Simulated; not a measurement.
# Levels of theory for AlIn3Sb4 (ordering on zincblende)

All numbers come from a plane-wave code. Values at 0 K without nuclear motion; spin polarisation is off, and the phase may be a hypothetical one.

Structure: AlIn3Sb4, ordered on the zincblende lattice (R3m) with 8 atoms a cell, at its r2SCAN minimum. It is trigonal, R3m (No. 160); conventional cell a = 4.569 Å, c = 44.752 Å, 33.71 Å³ an atom. Al is surrounded by 4 Sb at 2.67–2.75 Å; In is surrounded by 4 Sb at 2.82–2.84 Å; In is surrounded by 4 Sb at 2.81–2.83 Å; In is surrounded by 4 Sb at 2.82–2.83 Å; Sb is surrounded by 3 Al at 2.75 Å and 1 In at 2.84 Å; Sb is surrounded by 4 In at 2.82–2.83 Å; Sb is surrounded by 4 In at 2.81–2.83 Å; Sb is surrounded by 1 Al at 2.67 Å and 3 In at 2.82 Å.

```cif
data_structure
_symmetry_space_group_name_H-M 'R3m:H'
_symmetry_Int_Tables_number 160
_cell_length_a 4.5688
_cell_length_b 4.5688
_cell_length_c 44.7523
_cell_angle_alpha 90.000
_cell_angle_beta 90.000
_cell_angle_gamma 120.000
_cell_volume 808.99
loop_
_atom_site_label
_atom_site_type_symbol
_atom_site_symmetry_multiplicity
_atom_site_Wyckoff_symbol
_atom_site_fract_x
_atom_site_fract_y
_atom_site_fract_z
_atom_site_occupancy
Al1 Al 3 a 0.00000 0.00000 0.00011 1
In1 In 3 a 0.66667 0.33333 0.08137 1
In2 In 3 a 0.33333 0.66667 0.16663 1
In3 In 3 a 0.00000 0.00000 0.25174 1
Sb1 Sb 3 a 0.66667 0.33333 0.01780 1
Sb2 Sb 3 a 0.33333 0.66667 0.10338 1
Sb3 Sb 3 a 0.00000 0.00000 0.18855 1
Sb4 Sb 3 a 0.66667 0.33333 0.27376 1
```

Band edges at fixed r2SCAN geometry:

| level | k mesh | gap (eV) | kind | edges | least direct gap (eV) | rough cost |
| --- | --- | --- | --- | --- | --- | --- |
| PBE | 6×6×6 | 0 | – | – | – | 3 core-minutes |
| r2SCAN | 6×6×6 | 0.40 | direct | Γ | 0.40 | 4 core-minutes |
| HSE06 | 4×4×4 | 0.66 | direct | Γ | 0.66 | 50 core-minutes |

All runs use a smearing of 0.02 eV.
Wave cutoffs: 420 eV, 500 eV (r2SCAN).
Costs come from shared machines and give only the order; PBE's includes the band path. The runs had 4 threads of Arm Neoverse N1 (shared host).

With HSE06 the gap is 0.66 eV and direct, at Γ.

The levels disagree on the kind of gap: direct with r2SCAN, HSE06; zero gap with PBE.

Spin-orbit coupling is left out, which matters wherever the heavy atoms make up the band edges.
